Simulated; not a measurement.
# Mn3RhN: the cost of one run

Computed with an electronic-structure code (DFT PBE, scalar-relativistic, plane waves, PAW, unless a step's input says otherwise).

## (1) The structure to begin with

Symmetry: Pm-3m, No. 221, cubic system. Conventional cell: a = 3.938 Å, b = 3.938 Å, c = 3.938 Å, α = 90.00°, β = 90.00°, γ = 90.00°. Mn (site symmetry 4/mmm) has 2 N at 1.97 Å in its first shell of neighbours. Rh (site symmetry m-3m) is surrounded by 12 Mn at 2.78 Å. N (site symmetry m-3m) is surrounded by 6 Mn at 1.97 Å.

As a file:

```
CELL_PARAMETERS angstrom
3.93800 0.00000 0.00000
0.00000 3.93800 0.00000
0.00000 0.00000 3.93800
ATOMIC_POSITIONS crystal
Mn 0.00000 0.50000 0.50000
Mn 0.50000 0.00000 0.50000
Mn 0.50000 0.50000 0.00000
Rh 0.00000 0.00000 0.00000
N 0.50000 0.50000 0.50000
```

(A quick probe on a coarse mesh, which set the mesh and smearing, is not shown.)

## (3) Relaxing cell and atoms

File input.yaml:

```yaml
crystal:
  lattice:
    - [3.938, 0.0, 0.0]
    - [0.0, 3.938, 0.0]
    - [0.0, 0.0, 3.938]
  atoms:
    - { symbol: Mn, position: [0.0, 0.5, 0.5], spin: 2.93 }
    - { symbol: Mn, position: [0.5, 0.0, 0.5], spin: 2.93 }
    - { symbol: Mn, position: [0.5, 0.5, 0.0], spin: 2.93 }
    - { symbol: Rh, position: [0.0, 0.0, 0.0], spin: 0.66 }
    - { symbol: "N", position: [0.5, 0.5, 0.5] }
basis:
  ecutwfc: 420
kpoints:
  mp_grid: { grid: [10, 10, 10] }
hamiltonian:
  xc: pbe
scf:
  occupations: { method: gaussian, width: 0.1 }
output:
  forces: true
  stress: true
  eigenvalues: true
  populations: true
magnetization:
  spin_polarized: true
relax:
  adjacent_minimum: "off"
  f_tol: 0.01
  max_steps: 80
  cell: { stress_tol: 0.05 }
```

Started as:

```sh
dft run input.yaml --threads 1 --pin off --max-ram 2560MiB --backend cpu --events-out ev --progress --plain --runs-dir out
```

What time and memory should one allow on 1 thread of Arm Neoverse V1, shared host?

About 2.5 min, with a peak of 0.53 GiB.
